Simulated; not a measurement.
SnO2: energy above given cell and pressure against volume ratio

All results are calculated. Plane-wave density functional theory, PAW datasets, Gaussian smearing 0.05 eV: equation of state, the given cell scaled in volume with shape and atoms relaxed at each volume.

The cell before it is scaled or strained (space group Fm-3m, No. 225):
```
SnO2
1.0
      0.0000     2.5426     2.5426
      2.5426     0.0000     2.5426
      2.5426     2.5426     0.0000
Sn O
1 2
Direct
  0.00000 0.00000 0.00000
  0.25000 0.25000 0.25000
  0.75000 0.75000 0.75000
```

Settings of every row: paw set soft_2; functional PBEsol; spin treatment none; moment partition spheres; spin axis none; wave cutoff 420 eV; k mesh 10x10x10; symmetry use detected.

Atom hubbard u: 0 on all atoms.

Limits: the cell comes from a prototype or a list of computed structures and needn't be the stable phase.

```csv
row,volume ratio,V (Å³/atom),energy above given cell (meV per atom),pressure (GPa)
1,0.96,10.519,?,?
2,0.98,10.739,2.82,4.284
3,1,10.958,0,-0.105
4,1.02,11.177,2.74,-3.954
5,1.04,11.396,10.65,-7.449
```

Question: what energy above given cell and pressure should row 1 give?

Worked fit of energy above given cell. Take u = (V_r/V)^(2/3) − 1 with V_r = 11.067 Å³ an atom, which is twice the finite (Eulerian) strain; such expansions in the strain, on which the Birch-Murnaghan equation of state is built, carry the rest volume and the bulk modulus. The shown rows have u = 0.02026, 0.00662, -0.00657, -0.01934. Least squares give energy above given cell = 0.695 − 211.76 × u + 15645.3 × u² meV per atom; a straight line predicts inner rows, each left out in turn, worse (root mean square 3.9 against 0.048 meV per atom). The rows lie off it by -0.01, 0.02, -0.02, 0.01. Its lowest point lies at u = 0.0068, or V = 10.96 Å³ an atom, and the curvature there gives the bulk modulus with shape and atoms relaxed, B = (4/9)(1 + u)² E″(u)/V = 206 GPa. The withheld row has u = 0.03444, so the fit gives 0.695 − 211.76 × (0.03444) + 15645.3 × (0.03444)² = 11.96 meV per atom.

The calculation gave 11.94 meV per atom. The fit lies 0.02 meV per atom (0.17 % of the column's range) above it; its largest miss of a shown row is 0.02 meV per atom. This row lies beyond the range of the fit.

Worked fit of pressure. Take u = (V_r/V)^(2/3) − 1 with V_r = 11.067 Å³ an atom, which is twice the finite (Eulerian) strain; such expansions in the strain, on which the Birch-Murnaghan equation of state is built, carry the rest volume and the bulk modulus. The shown rows have u = 0.02026, 0.00662, -0.00657, -0.01934. Least squares give pressure = −2.0771 + 295.078 × u + 915.71 × u² GPa; a straight line predicts inner rows, each left out in turn, worse (root mean square 0.23 against 0.049 GPa). The rows lie off it by 0.007, -0.021, 0.022, -0.008 (root mean square 0.016 GPa). The pressure vanishes at u = 0.0069, or V = 10.95 Å³ an atom, and there the bulk modulus with shape and atoms relaxed is B = −V dP/dV = (2/3)(1 + u) dP/du = 207 GPa. The withheld row has u = 0.03444, so the fit gives −2.0771 + 295.078 × (0.03444) + 915.71 × (0.03444)² = 9.172 GPa.

The calculation gave 9.239 GPa. The fit lies 0.067 GPa (0.4 % of the column's range) below it; its largest miss of a shown row is 0.022 GPa. This row lies beyond the range of the fit.

Run times: 5 of the runs behind this (PBEsol single point; inputs of 3 atoms) took 0.67 to 2.3 s of wall time each (median 0.69 s), on 4 threads (processor not recorded). Launch command: `dft run input.yaml --threads 4 --pin off --max-ram 4096MiB --backend cpu --events-out ev --progress --plain --runs-dir out`. The program was a development build.
